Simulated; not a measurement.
**Mg₄Si₂Pt: reading a single point**

```yaml
crystal:
  lattice:
    - [2.18476, 3.81698, 0.01064]
    - [-2.19122, 3.82071, 0.00257]
    - [0.01619, 0.01531, 8.77288]
  atoms:
    - { symbol: Mg, position: [0.28964, 0.38093, 0.55867] }
    - { symbol: Mg, position: [0.65506, 0.69352, 0.06312] }
    - { symbol: Mg, position: [0.33570, 0.31530, 0.94273] }
    - { symbol: Mg, position: [0.68056, 0.69759, 0.43397] }
    - { symbol: Pt, position: [0.68841, 0.69490, 0.74456] }
    - { symbol: Si, position: [0.02916, 0.01655, 0.23567] }
    - { symbol: Si, position: [0.03089, 0.99190, 0.72636] }
```

The numbers come from plane-wave PAW DFT: a composed functional ({exchange: slater, correlation: lyp}), no spin polarisation, 420 eV, 5×5×2 (shifted by 0, 0.5, 0.5 steps) k points, gaussian occupations (width 0.2577 eV). Nothing was relaxed.

Electronic structure: It is a metal, with about 3.4 states/eV a cell as the mean within 0.25 eV of the Fermi level, mostly Si p (48 %) and Mg s (21 %).
Stress: The pressure is -8.0 GPa (compression positive), so with the atoms held at these fractions the cell would first shrink; the forces are large, so a full relaxation may end otherwise. The principal stresses -10.5, -8.6, -4.8 GPa differ, so its shape would change too.
Forces: The largest is on Mg4: 1.65 eV/Å, components (-0.53, -0.49, -1.48). It makes 141° with the line to a nearest neighbour, Mg1 at 2.56 Å, pointing away from it.
Charges: Bader charges in e: Mg +1.00 to +1.06, Si -1.56 to +0.05, Pt -2.62. In the mean Mg gives up most and Pt takes most.

Origin: a cell with a point defect, so it need not be a known compound. Caveats: the k mesh is coarse if the cell is a metal; atoms or cell far from equilibrium; wide smearing; forces of this functional can be a tenth off on these datasets.

Cost: the run behind this (7 atoms in its input) took 93 s on one thread (processor not recorded). The program was a development build.
